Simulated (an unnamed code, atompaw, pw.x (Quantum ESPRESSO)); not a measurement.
# boron: does the PAW (atompaw) potential hold in the solid?

boron (B), PAW, made with atompaw 4.2.0.5 (PBE, scalar-relativistic). Core [He], reference 2s2 2p1. Waves: 2s (bound): rc 3.00 bohr; 2s channel at -0.1 Ry: rc 3.00 bohr; 2p (bound): rc 3.00 bohr; 2p channel at 0.3 Ry: rc 3.00 bohr; 3d channel at 0.2 Ry: rc 3.00 bohr; 3d channel at 2.75 Ry: rc 3.00 bohr. Local part: bessel scheme, radius 2.75 bohr. Core correction: smooth core density matched at 1.70 bohr. Augmentation charge: sinc compensation charge, radius 2.60 bohr; PAW radius 3.00 bohr; waves and projectors: custom polynom vanderbiltortho.

Crystal test: bcc B in pw.x 7.5, no spin, 18³ k-points, Fermi–Dirac smearing 0.01 Ry, cutoffs 40/400 Ry. The lattice is a test structure that the element need not adopt, and mesh and smearing are coarse.

pw.x input:

```
&control
  calculation='scf', prefix='x', pseudo_dir='./', outdir='./tmp', tstress=.true., disk_io='none'
/
&system
  ibrav=0, nat=1, ntyp=1, ecutwfc=40, ecutrho=400, nbnd=8,
  occupations='smearing', smearing='fd', degauss=0.01
/
&electrons
  conv_thr=1e-09, mixing_beta=0.4, electron_maxstep=70
/
ATOMIC_SPECIES
B 1.0 B.UPF
CELL_PARAMETERS angstrom
  -1.15592406 1.15592406 1.15592406
  1.15592406 -1.15592406 1.15592406
  1.15592406 1.15592406 -1.15592406
ATOMIC_POSITIONS crystal
B 0.0000 0.0000 0.0000
K_POINTS automatic
18 18 18 0 0 0
```

```bash
pw.x < B.scf.in > B.scf.out
```

Task: How does the run end?

Result: It converges; the pressure is 76.10 GPa against -1.02 GPa from all-electron LAPW. The largest radius (3.00 bohr) exceeds half the bond length (1.89 bohr), so the spheres overlap, which is one possible source of error among others. This is a poor potential for the solid. The log shows:

```
Message from routine setup:
     using ibrav=0 with symmetry is DISCOURAGED, use correct ibrav instead
     lattice parameter (alat)  =       3.7835  a.u.
     unit-cell volume          =      41.6912 (a.u.)^3
     number of electrons       =         3.00
     number of Kohn-Sham states=            8
     kinetic-energy cutoff     =      40.0000  Ry
     charge density cutoff     =     400.0000  Ry
     scf convergence threshold =      1.0E-09
     Exchange-correlation= SLA PW PBX PBC
     number of k points=   195  Fermi-Dirac smearing, width (Ry)=  0.0100
     iteration #  1     ecut=    40.00 Ry     beta= 0.40
     total energy              =     -11.28830381 Ry
     estimated scf accuracy    <       0.00181388 Ry
     iteration #  2     ecut=    40.00 Ry     beta= 0.40
     total energy              =     -11.28682263 Ry
     estimated scf accuracy    <       0.00067779 Ry
     iteration #  3     ecut=    40.00 Ry     beta= 0.40
     total energy              =     -11.28695498 Ry
     estimated scf accuracy    <       0.00000061 Ry
     iteration #  4     ecut=    40.00 Ry     beta= 0.40
     total energy              =     -11.28695607 Ry
     estimated scf accuracy    <       0.00000020 Ry
     iteration #  5     ecut=    40.00 Ry     beta= 0.40
     total energy              =     -11.28695612 Ry
     estimated scf accuracy    <       0.00000004 Ry
     iteration #  6     ecut=    40.00 Ry     beta= 0.40
     total energy              =     -11.28695613 Ry
     estimated scf accuracy    <          1.2E-09 Ry
     iteration #  7     ecut=    40.00 Ry     beta= 0.40
     the Fermi energy is    14.1057 ev
!    total energy              =     -11.28695613 Ry
     estimated scf accuracy    <          1.9E-11 Ry
     smearing contrib. (-TS)   =      -0.00101723 Ry
     convergence has been achieved in   7 iterations
          total   stress  (Ry/bohr**3)                   (kbar)     P=      760.99
     Message from routine punch:
     Nothing written, as per user request (disk_io='none')
```

Time and hardware: one of the runs behind this, made with atompaw, took 1.3 s (wall time) on one thread (processor not recorded). Command: `atompaw < B.input > B.log`.
